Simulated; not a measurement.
A crystal relaxed with r2SCAN in a plane-wave code has space group R3m:H (No. 160) and a = 4.242 Å, c = 41.601 Å.

| atom | site | x | y | z |
| --- | --- | --- | --- | --- |
| Al | 3a | 0.6667 | 0.3333 | 0.3333 |
| In | 3a | 0.6667 | 0.3333 | 0.0809 |
| In | 3a | 0.3333 | 0.6667 | 0.1666 |
| In | 3a | 0.0000 | 0.0000 | 0.2521 |
| Xx | 3a | 0.6667 | 0.3333 | 0.0171 |
| Xx | 3a | 0.3333 | 0.6667 | 0.1033 |
| Xx | 3a | 0.0000 | 0.0000 | 0.1888 |
| Xx | 3a | 0.6667 | 0.3333 | 0.2744 |

The r2SCAN gap is direct at Γ: 0.52 eV. With HSE06 the gap is 0.81 eV and direct, at Γ. With PBE the gap is 0.05 eV and direct, at Γ. (With 0.02 eV of smearing so small a gap leaves both edges partly filled, and it could close between the points sampled.) Meshes: r2SCAN 8×8×8, HSE06 4×4×4, PBE 8×8×8.

Q: Which element is Xx?
A. Bi
B. As
C. Sb
D. N

A: B. Xx is As: an ordered 8-atom cell of AlIn₃As₄ on the zincblende lattice (R3m). Al is surrounded by 4 As at 2.45–2.55 Å; In is surrounded by 4 As at 2.62–2.65 Å; In is surrounded by 4 As at 2.62–2.64 Å; In is surrounded by 4 As at 2.62–2.63 Å; As is surrounded by 3 Al at 2.55 Å and 1 In at 2.65 Å; As is surrounded by 4 In at 2.62–2.64 Å; As is surrounded by 4 In at 2.62–2.63 Å; As is surrounded by 1 Al at 2.45 Å and 3 In at 2.62 Å.

All values are calculated for a non-magnetic cell, which may be hypothetical.

No spin-orbit coupling is included; it can move band edges with weight on the heavy atoms by tenths of an eV.

Wall-clock times with 8 atoms in the input: PBE band structure, 49 s; PBE relaxation, 71 s; r2SCAN single point, 72 s; r2SCAN relaxation, 2.6 min; HSE06 single point, 7 min. They ran on 4 threads of Arm Neoverse V1. Launch command: `dft run input.yaml --threads 4 --pin off --max-ram 6451MiB --backend cpu --events-out ev --progress --plain --runs-dir out`. This isn't a like-for-like benchmark. The hosts were shared with other jobs. The program was a development build.
